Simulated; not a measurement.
# Structures of Rb3Te: which is lowest?

Plane-wave DFT with scalar-relativistic PAW potentials, cutoff 420 eV, Γ-centred meshes chosen by cell and gap, Gaussian smearing with energies taken to zero width. Every cell was relaxed (cell and atoms) in a run of its own, within the symmetry of its start. Functional: PBE.

Relaxed structures (starts from databases or built by putting these elements on another compound's sites):
A. Pm-3m, 4 atoms in the computed cell, a = 5.783 Å; sites (symmetry × multiplicity) Rb 4/mm.m × 3, Te m-3m × 1; start: built
B. P6_3/mmc, 8 atoms in the computed cell, a = 6.445 Å, c = 11.879 Å; sites (symmetry × multiplicity) Rb -6m2 × 2 + 3m. × 4, Te -6m2 × 2; start: built

Problem. Rank them by energy. Could pressure change the order?

Solution.
| structure | group | E − E(lowest) (meV/atom) | V (Å³/atom) | gap on mesh (eV) |
| --- | --- | --- | --- | --- |
| B | P6_3/mmc | 0.0 | 53.41 | 0.00 |
| A | Pm-3m | 31 | 48.36 | 0.00 |

B is lowest, 31 meV/atom under A. A is denser by 5.05 Å³/atom, so pressure favours it: ΔE/ΔV, with ΔE in eV and 1 eV/Å³ = 160.2 GPa, gives about 1.0 GPa for equal enthalpy if both cells were rigid, a rough figure since the two compress differently. Other structures may lie lower than all of these, and vibrations aren't counted.

Spin-orbit coupling is left out, which matters for the bands of heavy elements.

Timing: of two timed runs behind this (PBE cell relaxation; inputs of 4 to 8 atoms), the shorter took 18 s of wall time and the longer 54 s, on one thread of Arm Neoverse V2. Launch command: `dft run input.yaml --threads 1 --pin off --max-ram 2560MiB --backend cpu --events-out ev --progress --plain --runs-dir out`. The hosts were shared with other jobs. The program was a development build.
